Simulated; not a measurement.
**LaBi, relaxed from a wurtzite start to space group P6_3/mmc (read at 0.02 Å)**

Level of theory: DFT, PBE, scalar-relativistic, no spin polarisation; plane waves to 420 eV with PAW datasets, 8×8×4 k-mesh, Gaussian smearing of 0.05 eV; PAW files: the program's generated set soft_2.

```
La Bi
1.0
     5.65612    0.00000    0.00000
    -2.82806    4.89834    0.00000
     0.00000    0.00000    6.59019
La Bi
2 2
Direct
  0.66667 0.33333 0.06260
  0.33333 0.66667 0.56260
  0.66667 0.33333 0.56260
  0.33333 0.66667 0.06260
```

This is a trial structure: such lanthanide and actinide compounds mostly take the rock-salt structure.

Q: Which orbitals carry the states at the Fermi level, and how many states are there?

A: The filled and empty bands only just touch, so this is a zero-gap or semimetallic case rather than a good metal. Within 0.1 eV of it: La 5d 76 %, Bi 6p 15 %, La 4f 9 % (shares among the projected shells; no valence p shell of La is among them). The density of states at the Fermi level is about 0.059 states/eV per cell, averaged over 0.3 eV.

Density of states (tetrahedra, averaged over 0.3 eV; states/eV per cell of 4 atoms; energy in eV from the Fermi level; projections on Löwdin-orthogonalised atomic orbitals, summed over sites):

| E | total | La 4f | La 5d | Bi 6p | La 6s | Bi 6s |
| --- | --- | --- | --- | --- | --- | --- |
| -2.80 | 0.8 | 0.0 | 0.2 | 0.5 | 0.1 | 0.0 |
| -2.50 | 4.1 | 0.0 | 0.9 | 2.4 | 0.7 | 0.0 |
| -2.20 | 4.0 | 0.1 | 0.8 | 2.4 | 0.6 | 0.0 |
| -1.90 | 3.5 | 0.1 | 0.8 | 2.1 | 0.4 | 0.0 |
| -1.60 | 8.6 | 0.1 | 3.0 | 5.2 | 0.1 | 0.0 |
| -1.30 | 12.3 | 0.3 | 3.6 | 8.0 | 0.0 | 0.0 |
| -1.00 | 4.4 | 0.2 | 1.5 | 2.5 | 0.0 | 0.0 |
| -0.70 | 1.9 | 0.2 | 0.5 | 1.1 | 0.0 | 0.0 |
| -0.40 | 0.4 | 0.1 | 0.1 | 0.2 | 0.0 | 0.0 |
| -0.10 | 0.0 | 0.0 | 0.0 | 0.0 | 0.0 | 0.0 |
| 0.20 | 0.4 | 0.0 | 0.3 | 0.0 | 0.0 | 0.0 |
| 0.50 | 1.8 | 0.2 | 1.4 | 0.1 | 0.0 | 0.0 |
| 0.80 | 3.3 | 0.8 | 2.3 | 0.1 | 0.0 | 0.0 |
| 1.10 | 10.8 | 6.0 | 4.0 | 0.2 | 0.3 | 0.0 |
| 1.40 | 74.2 | 71.2 | 2.3 | 0.1 | 0.2 | 0.0 |
| 1.70 | 13.4 | 9.2 | 3.8 | 0.2 | 0.1 | 0.0 |
| 2.00 | 4.7 | 1.2 | 2.9 | 0.1 | 0.2 | 0.0 |
| 2.30 | 8.8 | 1.1 | 5.9 | 0.4 | 0.6 | 0.2 |
| 2.60 | 6.8 | 0.7 | 4.7 | 0.6 | 0.3 | 0.2 |
| 2.90 | 8.5 | 0.5 | 6.1 | 0.8 | 0.6 | 0.3 |
| 3.20 | 8.6 | 0.3 | 6.1 | 1.3 | 0.3 | 0.2 |

Formal charges La³⁺, Bi³⁻ balance and leave closed shells on every ion, yet the run finds no gap: the anions' valence bands overlap the cations' empty bands. Semilocal functionals make gaps too small, by up to about 1 eV in such compounds, so the real crystal may have a narrow gap or be a semimetal.

These numbers lack spin–orbit coupling. At this volume the filled and empty bands only touch, so this is a zero-gap semimetal rather than a metal, and a semilocal functional can cause such a touching.

Run time: the PBE single point behind this (4 atoms in its input) took 42 s (wall time) on 2 threads of Arm Neoverse V2, with a peak memory of 0.86 GiB. The command was `dft run input.yaml --threads 2 --pin off --max-ram 2662MiB --backend cpu --events-out ev --progress --plain --runs-dir out`. The host was shared, so the time is rough. The program was a development build.
